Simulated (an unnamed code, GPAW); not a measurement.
## An Ir chain with one Au atom in line: relaxation, then transmission at several levels

Aim: the conductance of an Ir chain with one Au atom in line after relaxation, and whether geometry, basis or functional moves it most.

Calculated with GPAW 26.7.0 and the unnamed code; unnamed-code plane waves; relaxation of the junction with the lead ends held; PAW set soft_1, in the first sound run; inputs show where later runs differ.

Most raw output is cut from this account.

## Step 1: Starting point

The cell holds 17 atoms: 16 Ir and 1 Au. Its edges and angles: a = 9.000 Å, b = 9.000 Å, c = 39.339 Å, α = 90.0°, β = 90.0°, γ = 90.0°. Regions: left lead, 8 atoms (8 Ir); channel, 1 atom (1 Au); right lead, 8 atoms (8 Ir). Vacuum lies along a and b. The structure is stacked along c, and the current runs across the ab planes.

## Step 2: Relaxation

Transmission follows bond lengths closely, so the atoms between the held lead ends are relaxed first, from a slightly shaken start that lets symmetry break.

input.yaml reads:

```yaml
crystal:
  lattice:
    - [9.0, 0.0, 0.0]
    - [0.0, 9.0, 0.0]
    - [0.0, 0.0, 39.3388]
  atoms:
    - { symbol: Ir, position: [0.5, 0.5, 0.0292332252] }
    - { symbol: Ir, position: [0.5, 0.5, 0.0876996756] }
    - { symbol: Ir, position: [0.5, 0.5, 0.1461661261] }
    - { symbol: Ir, position: [0.5, 0.5, 0.2046325765] }
    - { symbol: Ir, position: [0.5, 0.5, 0.2630990269] }
    - { symbol: Ir, position: [0.5, 0.5, 0.3215654773] }
    - { symbol: Ir, position: [0.5036708748, 0.5011281043, 0.3796201423] }
    - { symbol: Ir, position: [0.4957991938, 0.4936845958, 0.4385125919] }
    - { symbol: Au, position: [0.4972981097, 0.4970928135, 0.4998307247] }
    - { symbol: Ir, position: [0.4998271799, 0.4924107239, 0.562207144] }
    - { symbol: Ir, position: [0.493243848, 0.506198747, 0.6204184429] }
    - { symbol: Ir, position: [0.5, 0.5, 0.6784345227] }
    - { symbol: Ir, position: [0.5, 0.5, 0.7369009731] }
    - { symbol: Ir, position: [0.5, 0.5, 0.7953674235] }
    - { symbol: Ir, position: [0.5, 0.5, 0.8538338739] }
    - { symbol: Ir, position: [0.5, 0.5, 0.9123003244] }
    - { symbol: Ir, position: [0.5, 0.5, 0.9707667748] }
kpoints:
  mp_grid: { grid: [1, 1, 2] }
hamiltonian:
  xc: pbe
  pseudopotentials: { kind: paw, paw: { folder: soft_1 } }
scf:
  occupations: { method: fermi_dirac, width: 0.1 }
relax:
  f_tol: 0.03
  max_steps: 80
  constraints: [{ sites: [0, 1, 2, 3, 4, 5, 11, 12, 13, 14, 15, 16] }]
```

On the command line:

```console
$ dft run input.yaml --threads 4 --pin off --max-ram 8192MiB --backend cpu --events-out ev --progress --plain --runs-dir out
```

It took 3.4 min on 4 threads of Arm Neoverse V1, shared host; peak memory 4.8 GiB.

The steps of the relaxation:

```
step  energy less that of the first step (eV)  largest force component (eV/Å)
   1                                   0.0000                          2.8594
   2                                  -0.2897                          0.5242
   3                                  -0.4278                          0.3727
   4                                  -0.6353                          0.7504
   5                                  -0.7611                          0.5966
   6                                  -0.8313                          0.2741
   7                                  -0.8649                          0.0964
   8                                  -0.8904                          0.0750
   9                                  -0.9054                          0.1386
  10                                  -0.9211                          0.0546
  11                                  -0.9228                          0.0072
```

The atoms that moved most (Å):

```
atom     dx     dy      dz  length
 Ir7  0.062  0.898  -0.127   0.909
Ir11  0.120  0.861   0.127   0.878
 Au9  0.087  0.859   0.018   0.864
 Ir8  0.055  0.224  -0.299   0.377
Ir10  0.015  0.235   0.274   0.361
```

This step gave:

```yaml
free_energy: -204078.4608 eV
smearing_term_ts: 1.700 eV
symmetry_operations: 1
```

The relaxation lowered the energy of the cell by 0.923 eV.

## Step 3: Plane-wave reference (PBE)

A plane-wave run comes first: its basis does not favour the atoms, so it serves as the reference for the orbital bases.

This step: unnamed-code plane waves; Landauer transmission by layers, zero bias; PAW set soft_1 (unnamed code).

input.yaml reads:

```yaml
crystal:
  lattice:
    - [9.0, 0.0, 0.0]
    - [0.0, 9.0, 0.0]
    - [0.0, 0.0, 39.3388]
  atoms:
    - { symbol: Ir, position: [0.5, 0.5, 0.0292332252] }
    - { symbol: Ir, position: [0.5, 0.5, 0.0876996756] }
    - { symbol: Ir, position: [0.5, 0.5, 0.1461661261] }
    - { symbol: Ir, position: [0.5, 0.5, 0.2046325765] }
    - { symbol: Ir, position: [0.5, 0.5, 0.2630990269] }
    - { symbol: Ir, position: [0.5, 0.5, 0.3215654773] }
    - { symbol: Ir, position: [0.5105496612, 0.6008688881, 0.3764006685] }
    - { symbol: Ir, position: [0.5019093824, 0.5185908499, 0.4309205845] }
    - { symbol: Au, position: [0.5069225625, 0.5925347508, 0.5002882568] }
    - { symbol: Ir, position: [0.501537285, 0.5185330776, 0.5691739075] }
    - { symbol: Ir, position: [0.5065620267, 0.6018356499, 0.6236351525] }
    - { symbol: Ir, position: [0.5, 0.5, 0.6784345227] }
    - { symbol: Ir, position: [0.5, 0.5, 0.7369009731] }
    - { symbol: Ir, position: [0.5, 0.5, 0.7953674235] }
    - { symbol: Ir, position: [0.5, 0.5, 0.8538338739] }
    - { symbol: Ir, position: [0.5, 0.5, 0.9123003244] }
    - { symbol: Ir, position: [0.5, 0.5, 0.9707667748] }
kpoints:
  mp_grid: { grid: [1, 1, 2] }
hamiltonian:
  xc: pbe
  pseudopotentials: { kind: paw, paw: { folder: soft_1 } }
scf:
  occupations: { method: fermi_dirac, width: 0.1 }
output:
  transmission:
    leads: [[0, 1]]
    e_range: [-2, 2]
    de: 0.025
    kmesh: [1, 1]
    reduced_basis: true
  write_potential: true
  write_density: true
  volumetric_format: npy
  elf: true
```

The job ended after 2.7 min (4 threads; peak memory 5 GiB; 7.9 min of CPU time).

Numbers from this step:

```yaml
lead_level: 0 eV from the Fermi level
transmission_at_the_fermi_level_one_spin: 1.298
open_channels_of_the_lead_at_the_fermi_level_one_spin: 6
step_of_the_potential_along_the_lead: 5.2 meV
offset_of_the_lead: 0 Å
filling_of_the_lead_less_its_bulk_value_in_size: 7.1 meV
conductance: 1.328 G₀
```

One spin. The transmission, zone mean by energy, zero at the Fermi level:

```
energy (eV)  transmission, zone mean
     -2.000                    0.879
     -1.900                     1.06
     -1.825                     1.83
     -1.800                     1.48
     -1.700                    0.293
     -1.600                    0.454
     -1.500                    0.799
     -1.400                    0.809
     -1.300                    0.824
     -1.200                    0.923
     -1.100                     1.05
     -1.000                     1.06
     -0.900                    0.934
     -0.800                    0.821
     -0.700                    0.732
     -0.600                    0.674
     -0.500                    0.669
     -0.400                    0.848
     -0.300                     1.77
     -0.225                     2.04
     -0.200                     2.01
     -0.100                     1.63
      0.000                     1.30
      0.100                     1.31
      0.200                     1.42
      0.225                     1.42
      0.300                     1.37
      0.400                     1.22
      0.500                     1.11
      0.600                     1.05
      0.700                     1.02
      0.800                     1.01
      0.900                    0.987
      1.000                     1.01
      1.100                    0.989
      1.200                    0.979
      1.300                    0.981
      1.400                    0.988
      1.500                    0.997
      1.600                     1.00
      1.700                     1.00
      1.800                    0.991
      1.900                    0.972
      2.000                    0.946
```

One spin. Open channels, zone mean against energy, zero at the Fermi level:

```
energy (eV)  open channels, zone mean
     -2.000                         3
     -1.900                         4
     -1.800                         4
     -1.700                         4
     -1.600                         4
     -1.500                         4
     -1.400                         6
     -1.300                         6
     -1.200                         6
     -1.100                         6
     -1.000                         6
     -0.900                         6
     -0.800                         6
     -0.700                         6
     -0.600                         6
     -0.500                         6
     -0.400                         6
     -0.300                         6
     -0.200                         6
     -0.100                         6
      0.000                         6
      0.100                         4
      0.200                         4
      0.300                         4
      0.400                         4
      0.500                         4
      0.600                         4
      0.700                         4
      0.800                         4
      0.900                         4
      1.000                         3
      1.100                         3
      1.200                         3
      1.300                         3
      1.400                         3
      1.500                         3
      1.600                         3
      1.700                         3
      1.800                         3
      1.900                         3
      2.000                         3
```

Crystal 0, spin -, k parallel (0, 0); distinct values, listed up to 1.5 1/Å. Table of Im kz of the slowest decaying states by energy, zero at the Fermi level:

```
energy (eV)  decay 1 (Å⁻¹)  decay 2 (Å⁻¹)  decay 3 (Å⁻¹)  decay 4 (Å⁻¹)
    -2.0000         0.0546          0.550          0.551           1.33
    -1.7500          0.416          0.417           1.31           1.31
    -1.5000          0.188          0.189           1.28           1.28
    -1.2500           1.26           1.26           1.32           1.43
    -1.0000           1.23           1.23           1.29           1.41
    -0.7500           1.20           1.20           1.27           1.38
    -0.5000           1.18           1.18           1.24           1.36
    -0.2500           1.15           1.15           1.21           1.33
     0.0000           1.12           1.12           1.18           1.31
     0.2500          0.283           1.09           1.09           1.16
     0.5000          0.413          0.413           1.06           1.06
     0.7500          0.501          0.501           1.03           1.03
     1.0000         0.0977          0.567          0.567           1.00
     1.2500          0.216          0.621          0.621          0.970
     1.5000          0.283          0.665          0.938          0.938
     1.7500          0.332          0.703          0.905          0.905
     2.0000          0.371          0.735          0.735          0.871
```

Crystal 0, spin -, k parallel (0, 0). The Re kz of states that move upwards by energy, zero at the Fermi level:

```
energy (eV)  channel 1 (Å⁻¹)  channel 2 (Å⁻¹)  channel 3 (Å⁻¹)  channel 4 (Å⁻¹)  channel 5 (Å⁻¹)  channel 6 (Å⁻¹)
     -2.000           -0.681           -0.681            0.707                -                -                -
     -1.800           -0.649           -0.648            0.256            0.724                -                -
     -1.600           -0.617           -0.617            0.368            0.741                -                -
     -1.400           -0.586           -0.586            0.150            0.151            0.453            0.758
     -1.200           -0.555           -0.555            0.381            0.381            0.526            0.776
     -1.000           -0.526           -0.525            0.527            0.527            0.590            0.795
     -0.800           -0.496           -0.496            0.647            0.652            0.652            0.816
     -0.600           -0.467           -0.467            0.697            0.769            0.769            0.841
     -0.400           -0.438           -0.438            0.741            0.871            0.887            0.888
     -0.200           -0.409           -0.409            0.777            0.907             1.02             1.02
      0.000           -0.380           -0.380            0.805            0.951             1.21             1.21
      0.200           -0.351           -0.351            0.829             1.00                -                -
      0.400           -0.323           -0.322            0.849             1.06                -                -
      0.600           -0.293           -0.293            0.868             1.13                -                -
      0.800           -0.264           -0.263            0.885             1.22                -                -
      1.000           -0.233           -0.233            0.901                -                -                -
      1.200           -0.202           -0.202            0.917                -                -                -
      1.400           -0.170           -0.170            0.933                -                -                -
      1.600           -0.136           -0.136            0.948                -                -                -
      1.800          -0.0981          -0.0977            0.964                -                -                -
      2.000          -0.0498          -0.0492            0.979                -                -                -
```

The electrostatic potential energy of an electron (with the applied field's), less the Fermi level, planar mean oscillates, so the rows of the table below give means over windows of 2.33 Å about each position, cut where the curve ends. Its first 14 maxima inside the range that stand out by 2 % of the span (Å: eV): 2.3: 5.28, 4.7: 5.26, 6.8: 5.26, 9.2: 5.25, 11.5: 5.21, 13.7: 4.93, 15.9: 5.02, 18.4: 5.42, 21.0: 5.41, 23.5: 5.02, 25.6: 4.92, 27.8: 5.21, 30.2: 5.25, 32.5: 5.26. Its first 14 minima: 1.2: 3.38, 3.5: 3.38, 5.7: 3.39, 8.0: 3.37, 10.3: 3.33, 12.7: 3.26, 14.9: 3.23, 16.9: 3.32, 19.7: 3.90, 22.4: 3.32, 24.5: 3.23, 26.7: 3.26, 29.0: 3.33, 31.3: 3.37.

Table of electrostatic potential energy of an electron (with the applied field's), less the Fermi level, planar mean by z; means over each step:

```
z (Å)  electrostatic potential energy of an electron (with the applied field's), less the Fermi level, planar mean (eV)
 1.17                                                                                                              4.34
 3.50                                                                                                              4.33
 5.83                                                                                                              4.33
 8.16                                                                                                              4.32
10.48                                                                                                              4.28
12.82                                                                                                              4.16
15.14                                                                                                              4.11
17.48                                                                                                              4.36
19.80                                                                                                              4.59
22.13                                                                                                              4.27
24.46                                                                                                              4.12
26.80                                                                                                              4.20
29.12                                                                                                              4.29
31.45                                                                                                              4.32
33.79                                                                                                              4.33
36.12                                                                                                              4.33
38.45                                                                                                              4.14
```

The valence density, planar mean oscillates, so the rows of the table below give means over windows of 2.33 Å about each position, cut where the curve ends. Its first 14 maxima inside the range that stand out by 2 % of the span (Å: e/Å³): 1.2: 0.181, 3.5: 0.180, 5.7: 0.179, 8.0: 0.180, 10.3: 0.181, 12.7: 0.180, 14.9: 0.180, 16.9: 0.180, 19.7: 0.214, 22.4: 0.180, 24.5: 0.180, 26.7: 0.180, 29.0: 0.181, 31.3: 0.180. Its first 14 minima: 2.3: 0.0279, 4.7: 0.0281, 6.8: 0.0280, 9.2: 0.0278, 11.5: 0.0279, 13.7: 0.0317, 15.9: 0.0336, 18.4: 0.0136, 21.1: 0.0140, 23.5: 0.0336, 25.6: 0.0318, 27.8: 0.0279, 30.2: 0.0278, 32.5: 0.0280.

Valence density, planar mean against z; means over each step:

```
z (Å)  valence density, planar mean (e/Å³)
 1.17                               0.0904
 3.50                               0.0904
 5.83                               0.0905
 8.16                               0.0905
10.48                               0.0905
12.82                               0.0921
15.14                               0.0943
17.48                               0.0837
19.80                               0.0990
22.13                               0.0877
24.46                               0.0925
26.80                               0.0914
29.12                               0.0905
31.45                               0.0905
33.79                               0.0905
36.12                               0.0905
38.45                                0.104
```

ELF in the cb plane at fractional x = 0.500, with atoms of Ir and Au within 0.2 Å of it. It is the smooth field of the valence electrons, not physical close to the nuclei.

Values, 13 rows by 16 columns, each cell a mean:
```
0.00 0.00 0.00 0.01 0.02 0.01 0.00 0.00 0.00 0.02 0.01 0.00 0.00 0.01 0.02 0.01
0.01 0.00 0.01 0.03 0.09 0.06 0.02 0.01 0.03 0.08 0.04 0.01 0.01 0.05 0.10 0.04
0.04 0.03 0.05 0.08 0.23 0.16 0.09 0.05 0.10 0.22 0.13 0.05 0.08 0.14 0.24 0.11
0.15 0.15 0.22 0.18 0.36 0.26 0.26 0.19 0.19 0.37 0.23 0.17 0.26 0.23 0.38 0.19
0.29 0.32 0.36 0.33 0.54 0.41 0.39 0.33 0.28 0.56 0.34 0.31 0.38 0.38 0.56 0.35
0.50 0.37 0.52 0.40 0.53 0.45 0.51 0.45 0.34 0.62 0.39 0.40 0.53 0.43 0.54 0.40
0.52 0.39 0.53 0.41 0.40 0.36 0.51 0.46 0.28 0.42 0.33 0.39 0.54 0.36 0.40 0.37
0.45 0.30 0.48 0.28 0.27 0.24 0.38 0.31 0.16 0.28 0.19 0.25 0.41 0.24 0.27 0.25
0.28 0.22 0.28 0.18 0.07 0.10 0.25 0.21 0.06 0.10 0.06 0.17 0.27 0.12 0.07 0.15
0.13 0.09 0.14 0.09 0.01 0.03 0.12 0.09 0.02 0.01 0.01 0.07 0.13 0.04 0.01 0.06
0.03 0.02 0.04 0.02 0.00 0.01 0.03 0.03 0.00 0.00 0.00 0.02 0.04 0.01 0.00 0.02
0.00 0.00 0.00 0.00 0.00 0.00 0.00 0.00 0.00 0.00 0.00 0.00 0.01 0.00 0.00 0.00
0.00 0.00 0.00 0.00 0.00 0.00 0.00 0.00 0.00 0.00 0.00 0.00 0.00 0.00 0.00 0.00
```
Columns run along c (16.0 Å, from fractional 0.26 to 0.67 of the cell), rows up along b (9.0 Å). Atoms in or near the plane, at fractional coordinates: Ir at (0.26, 0.50), Ir at (0.32, 0.50), Ir at (0.38, 0.60), Ir at (0.43, 0.52), Au at (0.50, 0.59), Ir at (0.57, 0.52), Ir at (0.62, 0.60).

Valence density in the cb plane at fractional x = 0.500, with atoms of Ir and Au within 0.2 Å of it. It is the smooth field of the valence electrons, not physical close to the nuclei.

Ten steps, logarithmic in the rise over the least value, from '0' (0 e/Å³) to '9' (14 e/Å³), each cell a mean:
```
00000000000000000000000000000000000000000000
00000000000000000000000000000000000000000000
00000000000000000000000000000000000000000000
00000000000000000000000000000000000000000000
00000000000000000000000000000000000000000000
00000000000111100000000001110000000000111100
00000000001233211000000112321000000011333210
00000011112566532111111235653111111123576421
22111222224788743333221368985312333335788742
55323455435799754576532379996323576545898743
87644688644688645788742368985324788755788645
98745799753455435898742246663225898753455435
88644788742222224788631123332124788632222235
76533577531111112455421011111012455421111123
43222233311000001222110000000001222110000011
11111111100000000010000000000000011000000000
00000000000000000000000000000000000000000000
00000000000000000000000000000000000000000000
00000000000000000000000000000000000000000000
00000000000000000000000000000000000000000000
00000000000000000000000000000000000000000000
00000000000000000000000000000000000000000000
00000000000000000000000000000000000000000000
00000000000000000000000000000000000000000000
```
Columns run along c (16.0 Å, from fractional 0.26 to 0.67 of the cell), rows up along b (9.0 Å). Atoms in or near the plane, at fractional coordinates: Ir at (0.26, 0.50), Ir at (0.32, 0.50), Ir at (0.38, 0.60), Ir at (0.43, 0.52), Au at (0.50, 0.59), Ir at (0.57, 0.52), Ir at (0.62, 0.60).

(Continued in part 2 of 3.)

[Logs are printed without paths, hosts, clocks, repeated set-up lines and the standing remarks that a program may print on its own settings, such as how far it seeks lower states.]

[Hosts, paths, dates, database ids (printed as entryN), source tags and the programs' standing remarks are cut or masked in the printed files.]
